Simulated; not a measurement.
Input

```yaml
crystal:
  lattice:
    - [2.5740295922, 0.0, 0.0]
    - [0.0, 2.5740295922, 0.0]
    - [0.0, 0.0, 2.5740295922]
  atoms:
    - { symbol: W, position: [0.0, 0.0, 0.0] }
hamiltonian:
  xc: revpbe
  pseudopotentials:
    kind: paw
    paw:
      W: "pseudopotentials/W.paw"
basis:
  ecutwfc: 420
  fft_grid_basis: typed
kpoints:
  mp_grid: { grid: [13, 13, 13], shift: [0, 0, 0] }
magnetization:
  spin_polarized: false
scf:
  occupations: { method: fermi_dirac, width: 0.1 }
  lower_state_search: "off"
output:
  stress: true
  write_density: true
  write_potential: true
  elf: true
  volumetric_format: npy
```

Output

```
Engine: dft, aarch64-unknown-linux-gnu
Pseudopotentials: kind: paw
Pseudopotential: W, paw, valence charge 14, recommended cutoff 420 eV (normal) 
Functional definition: revPBE
  parameter kappa = 1.245
  parameter beta = 0.06672455060314922
  exchange = pbe_x(kappa = kappa, mu = beta*pi^2/3)
  correlation = pbe_c(beta = beta)
Crystal: 1 atoms, lattice volume = 17.055 Å³
Basis set: ecut = 420 eV, 341 PW (Γ)
Bands: 11, of which v1, the nominal top of the filled ones, is band 7 counted from 1 (6 counted from 0)
Symmetry: 48 space group operations
Space group: Pm-3m (ITA 221), of the structure as read, at distance tolerance 2.6e-5 Å
k-points: 84 of 2197
Non-local potential: W, projectors of the file, l = 0: 3, l = 1: 2, l = 2: 2, l = 3: 1
PAW form: soft (Blöchl's): semilocal exchange-correlation on the pseudo side does not see the compensation charge
PAW frozen core: W, regenerated for the run's functional, and the local potential with it (the file was generated under x = pbe(κ = 0.804, μ = 0.2195149727645171), c = pbe(β = 0.06672455060314922))
PAW one-centre angular grid: W, 590 points (default); XC on 64 Gauss nodes
Initial density: superposition of atomic densities (neutral atoms: chi_scale 0, normalization atom), corrected by the library's trained network
Initial wavefunctions: pseudopotential atomic-orbital guess
Functional: x = revpbe(κ = 1.245, μ = 0.2195149727645171), c = pbe(β = 0.06672455060314922)
SCF iter   1: F=—  HF=-10392.385281 eV  |F-HF|=—  |Δ(HF+E_count)|=         —  Δρ=3.83e-3  dr2=1.35e-3  ethr=1.77e-3  ⟨swp⟩=5.0  Hψ=5089  notcnv=0
SCF iter   2: F=—  HF=-10392.385631 eV  |F-HF|=—  |Δ(HF+E_count)|=   3.50e-4  Δρ=2.40e-3  dr2=5.18e-4  ethr=9.63e-6  ⟨swp⟩=1.8  Hψ=1729  notcnv=0
SCF iter   3: F=—  HF=-10392.385869 eV  |F-HF|=—  |Δ(HF+E_count)|=   2.38e-4  Δρ=2.99e-4  dr2=1.35e-5  ethr=3.70e-6  ⟨swp⟩=2.2  Hψ=1085  notcnv=0
SCF iter   4: F=—  HF=-10392.385861 eV  |F-HF|=—  |Δ(HF+E_count)|=   8.66e-6  Δρ=1.22e-4  dr2=8.01e-7  ethr=9.62e-8  ⟨swp⟩=2.8  Hψ=1398  notcnv=0
SCF iter   5: F=—  HF=-10392.385862 eV  |F-HF|=—  |Δ(HF+E_count)|=   8.28e-7  Δρ=3.59e-5  dr2=1.58e-7  ethr=5.72e-9  ⟨swp⟩=2.0  Hψ=1471  notcnv=0
SCF iter   6: F=-10392.385862 eV  HF=-10392.385862 eV  |F-HF|=6.98e-9  |Δ(HF+E_count)|=   6.89e-8  Δρ=7.93e-6  dr2=8.54e-9  ethr=7.14e-10  ⟨swp⟩=8.3  Hψ=5116  notcnv=0
SCF 1 converged in 6 iterations: F = -10392.385862 eV  dr2 = 8.54e-9
SCF converged after 6 iterations
Free energy (F): -10392.385862 eV
Harris-Foulkes:  -10392.385862 eV  (|F-HF|=6.98e-9)
Internal energy: -10392.364988 eV  (E = F + TS)
E sigma→0 (E₀):  -10392.375425 eV
Entropy (-TS):   -0.020874 eV (-20.874 meV/atom)
Fermi energy:    20.838201 eV
--- Per-component energies (eV) ---
  E_band       = -104.999261
  E_kinetic    = 451.473230
  E_local      = -708.631467  (includes V_loc(G=0)·N_el)
  E_nonlocal   = 2.820532
  E_hartree    = 256.374397
  E_xc         = -266.829417
  E_vxc        = -238.342619  (∫ρ·V_xc dr)
  E_paw        = -8572.062577  (= ΣΔE_a)
  E_vpaw       = -125.064855  (= ΣTr[D̂ρ^β])
  E_aug_tail   = -0.000060  (compensation charges beyond the density's cutoff)
  E_ewald      = -1555.497124
  E_core_change = -0.012503  (= ΣΔE_core)
  E_smearing   = -0.020874  (= −TS)
  E_closure    = 0.000000  (closes the sum)
  Σ components = -10392.385862   (vs F -10392.385862, Δ=0.00e0)
--- Stress (GPa, compression-positive) ---
       19.808022       0.000000       0.000000
        0.000000      19.808022       0.000000
        0.000000       0.000000      19.808022
  P = ⅓ Tr σ = 19.8080 GPa (198.080 kbar)
--- Band table (eV; the first three rows and the last of 84) ---
  k-point 0: bands = ["-53.2191", "-16.7593", "-16.7593", "-16.7593", "11.8471", "16.0453", "16.0453", "25.9603", "25.9603", "25.9603", "36.0072"]
  k-point 1: bands = ["-53.2118", "-16.8580", "-16.7512", "-16.7512", "12.0539", "16.0992", "16.2744", "25.5972", "25.5972", "25.9854", "34.9721"]
  k-point 2: bands = ["-53.1915", "-17.1255", "-16.7285", "-16.7285", "12.6111", "16.2524", "16.9508", "24.7237", "24.7237", "26.0555", "33.0560"]
  k-point 83: bands = ["-52.8472", "-17.9036", "-17.9006", "-17.9006", "16.4710", "16.5793", "16.5793", "28.2100", "28.5143", "28.5143", "32.5209"]
```

Run time: the revPBE equation of state behind this needed 1.5 s (wall time) on 2 threads (processor not recorded). The program was a development build.
